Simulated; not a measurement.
Below is a relaxed structure of Al4C3. The cell was found from a structure generator's guess, not taken from experiment.

These are results of DFT PBE, scalar-relativistic, plane waves, PAW, not measurements. Cutoff 420 eV, Γ-centred mesh, Gaussian smearing, no spin polarisation.

```cif
data_structure
_symmetry_space_group_name_H-M 'P 1'
_symmetry_Int_Tables_number 1
_cell_length_a 3.7241
_cell_length_b 5.3738
_cell_length_c 5.7170
_cell_angle_alpha 66.683
_cell_angle_beta 85.840
_cell_angle_gamma 73.925
_cell_volume 100.87
loop_
_atom_site_label
_atom_site_type_symbol
_atom_site_fract_x
_atom_site_fract_y
_atom_site_fract_z
_atom_site_occupancy
Al1 Al 0.06774 0.86366 0.78411 1
Al2 Al 0.19216 0.93764 0.20648 1
Al3 Al 0.37910 0.25424 0.45735 1
Al4 Al 0.72198 0.60307 0.56971 1
C1 C 0.24281 0.34600 0.08490 1
C2 C 0.51652 0.49189 0.94719 1
C3 C 0.87967 0.50350 0.95026 1
```

The zero of energy is the elements' standard structures at the same level; no fitted shifts are applied.

Task: What space group does it have?

Result: P1 (No. 1). Conventional cell: a = 3.724 Å, b = 5.374 Å, c = 5.717 Å, α = 66.7°, β = 85.8°, γ = 73.9°. Around Al on its first site lie 2 C at 2.08–2.13 Å and 1 C at 2.55 Å; Al on its second site is surrounded by 1 C at 2.08 Å; Al on its third site has 1 C at 2.05 Å; C on its first site has 2 C at 1.45–1.46 Å and 2 Al at 2.05–2.08 Å; 3 more sites not described.

Task: How far does it lie from the elements in energy?

Result: +0.53 eV/atom. It can't be a ground state, since the elements alone are lower.

Task: Is it a metal?

Result: Yes, bands cross the Fermi level on the 10×8×8 mesh.

The last run used a 10×8×8 mesh (in the run's order of axes) for its 7-atom cell and Gaussian smearing of 0.10 eV. The reference form of C is held partly by dispersion forces, which this level lacks. This cell was reached by moving the atoms of another relaxed cell at random and relaxing again, last within the group found; it had no such test of its own.

Wall times with 7 atoms in the input, where recorded: PBE single point (3 runs), 9.1 to 41 s each; PBE cell relaxation (2 runs), 49 s to 6 min each. They ran on one thread of Arm Neoverse V1. Launch command: `dft run input.yaml --threads 1 --pin off --max-ram 2048MiB --backend cpu --events-out ev --progress --plain --runs-dir out`. The times give a sense of scale, and aren't a controlled comparison. The hosts were shared, and the program was a development build.
